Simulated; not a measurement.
## Trial structures of ScAl2N3: starts and ends

All numbers below come from an electronic-structure code, DFT PBE, scalar-relativistic, plane waves, PAW. All cells share a 420 eV cutoff and Γ-centred k meshes spaced about 0.3 Å⁻¹ or finer (0.25 for metals, 2π included). No spin polarisation in the final relaxations.

Each guess was relaxed in cell and atoms at zero pressure, within the symmetry of its start. All energies are static (0 K, no zero-point motion). Coordination counts N atoms around Al and Sc (those within 1.25 times the shortest such distance or 1.15 times the sum of covalent radii, 1.27 where that leaves under three; a plus sign parts nearer from farther groups).

```tsv
guess	made from	start group	V start (Å³/atom)	end group	V end (Å³/atom)	coordination at the end	gap on mesh (eV)	E over the lowest end (meV/atom)
1	a cell proposed by chemical analogy	P-3m1	11.5	?	?	?	?	?
2	a cell proposed by chemical analogy	Immm	11.5	Immm	9.6	Sc 6, Al 6	1.39	112
3	a cell proposed by chemical analogy	P3m1	11.5	P3m1	11.5	Sc 3+3, Al 4	3.26	122
4	a cell proposed by chemical analogy	Cmc2_1	11.7	Cmc2_1	11.7	Sc 4, Al 4	2.99	0
```

Guess 1 as it starts:

```yaml
crystal:
  lattice:
    - [3.19681, 0.00000, 0.00000]
    - [-1.59840, 2.76852, 0.00000]
    - [0.00000, 0.00000, 7.80979]
  atoms:
    - { symbol: Sc, position: [0.00000, 0.00000, 0.00000] }
    - { symbol: Al, position: [0.66667, 0.33333, 0.66670] }
    - { symbol: Al, position: [0.33333, 0.66667, 0.33330] }
    - { symbol: N, position: [0.33333, 0.66667, 0.83330] }
    - { symbol: N, position: [0.66667, 0.33333, 0.16670] }
    - { symbol: N, position: [0.00000, 0.00000, 0.50000] }
```

**Question.** Fill in the missing row: what does this guess relax into, and where does it rank?

**Answer.** It ends in Sc and Al ordered on rock salt sites, space group P-3m1 (No. 164), with a = 2.997 Å, c = 7.307 Å, 9.5 Å³/atom and a gap of 1.07 eV. It lies 88 meV/atom over the lowest end, above guess 4 and below guess 2. Counting N atoms around Al and Sc, this end has Sc 6, Al 6 and the lowest (guess 4) has Sc 4, Al 4.

Space group P-3m1 (No. 164). a = 2.997 Å, b = 2.997 Å, c = 7.307 Å, α = 90.00°, β = 90.00°, γ = 120.00°
```csv
atom,site,symmetry,x,y,z
Sc,1a,-3m.,0.0000,0.0000,0.0000
Al,2d,3m.,0.6667,0.3333,0.6605
N,2d,3m.,0.3333,0.6667,0.8160
N,1b,-3m.,0.0000,0.0000,0.5000
```

Formation energies are uncorrected and refer to the elements' standard structures at the same level (N₂ as a molecule).

**Question.** Is the lowest end bound against the elements?

**Answer.** Yes: its formation energy is −1.437 eV/atom. Whether it is stable depends on the other phases of the system, which aren't compared here.

Kohn–Sham gaps at this level usually fall short of measured ones. With atoms moved at random, Cmc2_1 and P-3m1 came back. Without a clear test, and held by symmetry: Immm and P3m1. A lower structure may well exist outside this small set. Some structure types and database cells were kept out of the candidates from the start, so a known form may be missing.

The lowest end is the open, fully four-coordinate one, while both six-coordinate ends are much denser and lie higher. This reflects a competition between the cations: small Al³⁺ favours tetrahedral sites, as in wurtzite AlN, whereas larger Sc³⁺ favours octahedral ones, as in rock salt ScN. With two Al per Sc, the Al preference probably prevails. Low density alone doesn't secure a low energy, however: P3m1 keeps Al four-coordinate but is the highest end, at 122 meV/atom, which suggests that its cation order and uneven Sc–N bonding carry a strain cost.

The gaps follow the same structural divide, being wider in the open ends. The band edges are probably N 2p and empty Sc 3d states, with the denser six-coordinate networks broadening the bands and narrowing the gap. Their smaller volumes also suggest that compression would favour them over Cmc2_1. The polar symmetry of Cmc2_1 allows a spontaneous polarisation, but whether a field could reverse it doesn't follow from these energies.

Time and hardware: 8 of the runs behind this (PBE cell relaxation; inputs of 6 to 12 atoms) needed 4.5 to 66 s of wall time each (median 20 s), on one thread of Intel Xeon 6975P-C (Granite Rapids). Launch command: `dft run input.yaml --threads 1 --pin off --max-ram 2560MiB --backend cpu --events-out ev --progress --plain --runs-dir out`. The hosts were shared with other jobs. The program was a development build.
